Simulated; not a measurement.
**Equation of state of titanium, omega (AlB2-type)**

Level of theory: DFT, PBEsol, plane waves (420 eV) with PAW, scalar-relativistic. (PAW data from PBE, frozen cores regenerated.)

The cell is scaled uniformly from the relaxed one, with fractional coordinates and shape fixed. Energies are extrapolated to zero smearing, pressures are those at the given smearing. Magnetic state: spin not included.

```csv
V (Å³/atom),E − E₀ (meV/atom),P (GPa)
14.502,105.6,19.11
15.162,43.5,11.55
15.821,9.9,5.26
16.480,0.0,0.02
17.139,9.9,-4.34
17.798,36.3,-7.97
18.458,76.4,-10.98
```

(1) Fit a third-order Birch-Murnaghan equation.

Answers

(1) V₀ = 16.46 Å³/atom, B₀ = 120 GPa, B₀′ = 3.5.

Cost: 7 timed runs behind this (PBEsol equation of state; inputs of 3 atoms) needed 1.9 to 2.6 s of wall time each (median 2.1 s), on 2 threads (processor not recorded). The program was a development build.
